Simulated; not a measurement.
SnS (zincblende): gap against strain (uniaxial along [111], other directions held)

Zincblende SnS, relaxed with r2SCAN, then strained (uniaxial along [111], other directions held; changes of length per length, axes as in the cell below) with the atoms relaxed again within the symmetry that is left. The symmetry is F-43m (No. 216, cubic); a = 6.480 Å in the conventional setting, 34.02 Å³ an atom. Sn is surrounded by 4 S at 2.81 Å; S is surrounded by 4 Sn at 2.81 Å. No spin polarisation. The prototype was imposed, so other structures may be more stable.

```xyz
2
Lattice="0.0000 3.2401 3.2401 3.2401 0.0000 3.2401 3.2401 3.2401 0.0000" Properties=species:S:1:pos:R:3 pbc="T T T"
Sn    0.0000    0.0000    0.0000
S     1.6201    1.6201    1.6201
```

Gaps are the least over each mesh (HSE06 6×6×6 when unstrained) and the special points, which keep their unstrained names.

```tsv
strain (%)	gap, HSE06 (eV)	edges, HSE06
-0.85	0.439	W → X
0.0	0.471	W → X
+2.5	0.584	W → X
```

**Question.** Estimate the row for a strain of -2.47 %.

**Answer.**
```tsv
strain (%)	gap, HSE06 (eV)	edges, HSE06
-2.47	0.395	W → X
```

Between zero and the nearest strains the slope of the HSE06 gap against strain is +0.038 eV per percent for negative and +0.045 for positive strain.

Spin-orbit coupling is left out, which matters wherever the heavy atoms make up the band edges.

Run times: 4 timed runs behind this (HSE06 single point; inputs of 2 atoms) took 41 s to 1.8 min of wall time each, on 2 to 4 threads (processor not recorded). The program was a development build.
